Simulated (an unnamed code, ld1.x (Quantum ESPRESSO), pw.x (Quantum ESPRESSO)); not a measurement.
## Equation-of-state test of one RRKJ potential (osmium (Os))

| Quantity | Value |
| --- | --- |
| Element | Os (Z = 76) |
| Generator | ld1.x (Quantum ESPRESSO) 7.5 |
| Type | norm-conserving RRKJ (Kleinman–Bylander form) |
| Functional | PBEsol |
| Relativity | scalar-relativistic |
| Frozen core | [Xe] 4f14 |
| Valence charge | 8 |
| Reference configuration | 5d6.5 6s1.5 6p0 |
| Partial waves | 6p (bound, empty): rc 2.85 bohr; 5d (bound): rc 1.65 bohr; 6s (bound): rc 2.20 bohr |
| Local potential | the s channel |
| Core correction | Bessel-smoothed model core inside 1.00 bohr |
| rho0 | 0.02 |

Atomic tests: cutoffs needed: 50 Ry and 70 Ry (the cutoffs (Ry, on a coarse ladder) from which the occupation-weighted sum of valence levels, in a spherical-Bessel basis at the reference potential, stays within 10 and 1 mRy of its value at 400 Ry); ghost test: no extra level below or beside the all-electron valence levels (p, d, s, f tested) (spherical-Bessel basis up to 400 Ry, 20 bohr box); largest excitation error: -54 meV (all-electron minus pseudo) for 5d7 6s0 6p0, out of 7 test configurations.

Crystal test: sc Os in pw.x 7.5, no spin, 13³ k-points, Fermi–Dirac smearing 0.01 Ry, cutoffs 85/340 Ry. The lattice is a test structure that the element need not adopt, and mesh and smearing are coarse.

pw.x input:

```
&control
  calculation='scf', prefix='x', pseudo_dir='./', outdir='./tmp', tstress=.true., disk_io='none'
/
&system
  ibrav=0, nat=1, ntyp=1, ecutwfc=85, ecutrho=340, nbnd=11,
  occupations='smearing', smearing='fd', degauss=0.01
/
&electrons
  conv_thr=1e-09, mixing_beta=0.4, electron_maxstep=70
/
ATOMIC_SPECIES
Os 1.0 Os.UPF
CELL_PARAMETERS angstrom
  2.53149490 0.00000000 0.00000000
  0.00000000 2.53149490 0.00000000
  0.00000000 0.00000000 2.53149490
ATOMIC_POSITIONS crystal
Os 0.0000 0.0000 0.0000
K_POINTS automatic
13 13 13 0 0 0
```

```bash
pw.x < Os.scf.in > Os.scf.out
```

Question: How does the run end?

Answer: It converges; the pressure is 10.15 GPa against -0.01 GPa from all-electron LAPW. The largest radius (2.85 bohr) exceeds half the bond length (2.39 bohr), so the spheres overlap, which is one possible source of error among others. This is a poor potential for the solid. The log shows:

```
     number of electrons       =         8.00
     number of Kohn-Sham states=           11
     kinetic-energy cutoff     =      85.0000  Ry
     charge density cutoff     =     340.0000  Ry
     scf convergence threshold =      1.0E-09
     Exchange-correlation= PBESOL
     number of k points=    84  Fermi-Dirac smearing, width (Ry)=  0.0100
     iteration #  1     ecut=    85.00 Ry     beta= 0.40
     total energy              =     -81.21546226 Ry
     estimated scf accuracy    <       0.03881057 Ry
     iteration #  2     ecut=    85.00 Ry     beta= 0.40
     total energy              =     -81.21798181 Ry
     estimated scf accuracy    <       0.00311256 Ry
     iteration #  3     ecut=    85.00 Ry     beta= 0.40
     total energy              =     -81.21844964 Ry
     estimated scf accuracy    <       0.00016377 Ry
     iteration #  4     ecut=    85.00 Ry     beta= 0.40
     total energy              =     -81.21845569 Ry
     estimated scf accuracy    <       0.00000253 Ry
     iteration #  5     ecut=    85.00 Ry     beta= 0.40
     total energy              =     -81.21845605 Ry
     estimated scf accuracy    <       0.00000015 Ry
     iteration #  6     ecut=    85.00 Ry     beta= 0.40
     total energy              =     -81.21845606 Ry
     estimated scf accuracy    <          5.3E-09 Ry
     iteration #  7     ecut=    85.00 Ry     beta= 0.40
     the Fermi energy is    15.9659 ev
!    total energy              =     -81.21845606 Ry
     estimated scf accuracy    <          6.8E-11 Ry
     smearing contrib. (-TS)   =      -0.00596128 Ry
     The total energy is F=E-TS. E is the sum of the following terms:
     one-electron contribution =      14.37816126 Ry
     hartree contribution      =       1.77400229 Ry
     xc contribution           =     -59.40616881 Ry
     ewald contribution        =     -37.95848953 Ry
     convergence has been achieved in   7 iterations
          total   stress  (Ry/bohr**3)                   (kbar)     P=      101.52
     Message from routine punch:
     Nothing written, as per user request (disk_io='none')
```

Timing: one of the runs behind this took 1.5 s (wall time) on one thread of Arm Neoverse V2. The machine was shared with other jobs.
